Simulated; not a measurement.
BaTaO3: the change of phonon heat capacity and phonon entropy with temperature

Results calculated with an electronic-structure code, not measured. Harmonic vibrational free energy, entropy and heat capacity at constant volume, per atom, from the force constants of a q mesh, imaginary modes left out; plane waves with PAW datasets, Gamma-centred k mesh.

Structure of every row (space group Pm-3m, No. 221):
```
cell vectors (Å)
   4.1185     0.0000     0.0000
   0.0000     4.1185     0.0000
   0.0000     0.0000     4.1185
atoms (fractions of the cell vectors)
Ba  0.00000  0.00000  0.00000
Ta  0.50000  0.50000  0.50000
O   0.50000  0.00000  0.50000
O   0.50000  0.50000  0.00000
O   0.00000  0.50000  0.50000
```

Settings of every row: functional PBE; dispersion none; spin none; wave cutoff 420 eV; k mesh 10x10x10; occupations fermi dirac; smearing width 0.15 eV; pressure 0 GPa; phonon method linear response; q mesh 2x2x2.

Limits: coarse q mesh; levels loosely converged; metal sensitive to the k mesh; no spin polarisation, a magnetic state may lie lower; no spin-orbit coupling, which can matter with elements this heavy; the cell comes from a prototype or a list of computed structures and needn't be the stable phase.

```
row  temperature (K)  phonon heat capacity (kB/atom)  phonon entropy (kB/atom)  phonon free energy (meV/atom)
  1              200                           2.076                     1.979                             39
  2              300                           2.486                     2.908                           17.8
  3              400                           2.683                     3.654                          -10.6
  4              500                           2.787                     4.265                          -44.8
  5              600                           2.848                     4.779                          -83.8
  6              700                           2.887                     5.221                         -126.9
  7              800                               ?                         ?                              ?
  8              900                            2.93                     5.952                         -223.5
  9             1000                           2.943                     6.262                         -276.1
```

Question: what phonon heat capacity and phonon entropy should row 7 give?

Worked fit of phonon heat capacity. At high temperature a harmonic heat capacity falls short of its limit by a term in 1/T², so take t = (100 K / T)². The shown rows have t = 0.25, 0.11111, 0.0625, 0.04, 0.02778, 0.02041, 0.01235, 0.01. Least squares give phonon heat capacity = 2.9932 − 5.3415 × t + 6.699 × t² kB/atom; a straight line predicts inner rows, each left out in turn, worse (root mean square 0.038 against 0.0048 kB/atom). The rows lie off it by -0.001, 0.004, -0.003, -0.003, -0.002, 0.000, 0.002, 0.003, a smooth pattern that one more power would take up: the form is only approximate. The constant, 2.9932 kB/atom, is to be held against the harmonic limit of 3 k_B an atom. The withheld row has t = 0.01562, so the fit gives 2.9932 − 5.3415 × (0.01562) + 6.699 × (0.01562)² = 2.911 kB/atom.

The calculation gave 2.912 kB/atom. The fit lies 0.001 kB/atom (0.12 % of the column's range) below it, one unit of the last digit.

Worked fit of phonon entropy. Entropy rises as the heat capacity times the change of ln T, so take t = ln(T / 300 K). The shown rows have t = -0.4055, 0, 0.2877, 0.5108, 0.6931, 0.8473, 1.0986, 1.204. Least squares give phonon entropy = 2.9297 + 2.47616 × t + 0.25055 × t² kB/atom; a straight line predicts inner rows, each left out in turn, worse (root mean square 0.061 against 0.017 kB/atom). The rows lie off it by 0.012, -0.022, -0.009, 0.005, 0.013, 0.013, 0.000, -0.012 (root mean square 0.012 kB/atom), a smooth pattern that one more power would take up: the form is only approximate. The slope at t = 0, 2.48 kB/atom, estimates the heat capacity at 300 K. The withheld row has t = 0.9808, so the fit gives 2.9297 + 2.47616 × (0.9808) + 0.25055 × (0.9808)² = 5.599 kB/atom.

The calculation gave 5.608 kB/atom. The fit lies 0.009 kB/atom (0.21 % of the column's range) below it; its largest miss of a shown row is 0.022 kB/atom.

The other values of row 7: phonon free energy -173.6 meV/atom.

Cost: the PBE phonon run behind this took 6.3 min (wall time) on one thread of Intel Xeon 6975P-C (Granite Rapids), with a peak memory of 1.4 GiB. The command was `dft run input.yaml --threads 1 --pin off --max-ram 2560MiB --backend cpu --events-out ev --progress --plain --runs-dir out`. The host was shared, and the program was a development build.
